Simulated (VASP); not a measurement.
IrO2, 3 atoms in the cell. It takes space group R-3m (No. 166, trigonal). Conventional cell: a = 2.975 Å, b = 2.975 Å, c = 13.493 Å, α = 90.00°, β = 90.00°, γ = 120.00°. Around Ir (site symmetry -3m) lie 6 O at 2.04 Å. Around O (site symmetry 3m) lie 3 Ir at 2.04 Å. The cell was built by a generator and needn't be a form met in nature.

| Item | Value |
| --- | --- |
| Program | VASP 6.6.1 |
| Task | single point |
| Functional | LDA |
| Potentials or basis | VASP PAW LDA potentials, release 64 (Ir, O) |
| Cutoff | 520 eV |
| k mesh | 7 × 7 × 7 |
| Occupations | gaussian, width 0.05 eV |
| Spin | collinear spin, random start |
| Starting moments | [-0.69, 0.0, 0.0] μB |
| Hubbard terms | Ir d U = 3 eV |
| Further INCAR settings | ALGO = Fast; EDIFF = 1e-07; NBANDS = 22 |

Potentials or basis: VASP PAW LDA potentials, release 64 (Ir, O).

Launch:

```sh
$ cat potpaw_LDA.64/Ir/POTCAR potpaw_LDA.64/O/POTCAR > POTCAR
$ mpirun -np 1 vasp_std > vasp.out
```

Hardware: 1 thread of AMD EPYC 9R45 96-Core Processor (Zen 5), with other jobs on the host.

Task: How long does it take, and how much memory?

Result: Wall time 100 s on 1 thread of AMD EPYC 9R45 96-Core Processor (Zen 5), with other jobs on the host, peak memory 0.2 GiB. Counts: scf iterations 19, k points 44.
